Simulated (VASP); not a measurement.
**ZnH6: relaxation of cell and atoms with PBE**

The system is ZnH6.

```
CELL_PARAMETERS angstrom
5.73883 0.00000 0.00000
0.00000 5.73883 0.00000
0.00000 0.00000 5.73883
ATOMIC_POSITIONS crystal
Zn 0.00000 0.00000 0.00000
H 0.06537 0.50000 0.50000
H 0.50000 0.06537 0.50000
H 0.93463 0.50000 0.50000
H 0.50000 0.93463 0.50000
H 0.50000 0.50000 0.06537
H 0.50000 0.50000 0.93463
```

The cell was built by a generator and needn't be a form met in nature.

The cell isn't the ideal one: species swapped into the EuB6 type (Pm-3m, No. 221).

```
Program                : VASP 6.6.1
Task                   : relaxation of cell and atoms
Functional             : PBE
Potentials or basis    : VASP PAW PBE potentials, release 64 (Zn, H)
Cutoff                 : 600 eV
k mesh                 : 4 × 4 × 4
Occupations            : gaussian, width 0.02 eV
Spin                   : no spin polarisation
Dipole correction      : no
Further INCAR settings : ALGO = Normal; EDIFF = 1e-06; IBRION = 2; EDIFFG = -0.01; NSW = 100; ISIF = 3
```

```yaml
Energy_gained_by_relaxing: 0.0 meV/atom
Ionic_steps: 3
Pressure_after_relaxing: 0.0 GPa
Band_gap_on_the_k_mesh: 4.14 eV, direct
```

Final structure:
```
Zn H
1.0
     5.73873    0.00000    0.00000
     0.00000    5.73873    0.00000
     0.00000    0.00000    5.73873
Zn H
1 6
Direct
  0.00000 0.00000 0.00000
  0.06532 0.50000 0.50000
  0.50000 0.06532 0.50000
  0.93468 0.50000 0.50000
  0.50000 0.93468 0.50000
  0.50000 0.50000 0.06532
  0.50000 0.50000 0.93468
```

Levels at points of the mesh, in eV from the valence-band top:
```csv
k point,band 5,band 6,band 7,band 8,band 9,band 10,band 11,band 12,band 13
"(0.00, 0.00, 0.00)",-4.32,-4.32,-4.31,-4.31,-0.15,4.82,4.82,4.82,7.25
"(0.50, 0.00, 0.00)",-4.32,-4.32,-4.32,-4.31,-0.19,4.48,5.38,5.38,6.33
"(0.50, 0.50, 0.00)",-4.32,-4.32,-4.32,-4.31,-0.15,4.41,4.41,4.87,5.71
"(0.50, 0.50, 0.50)",-4.32,-4.31,-4.31,-4.31,0.00,4.14,4.14,4.14,4.26
```

It took 40 s on 1 thread of Intel(R) Xeon(R) 6975P-C (Granite Rapids), on a shared host, peak memory 0.33 GiB.

A k mesh can miss the band edges.
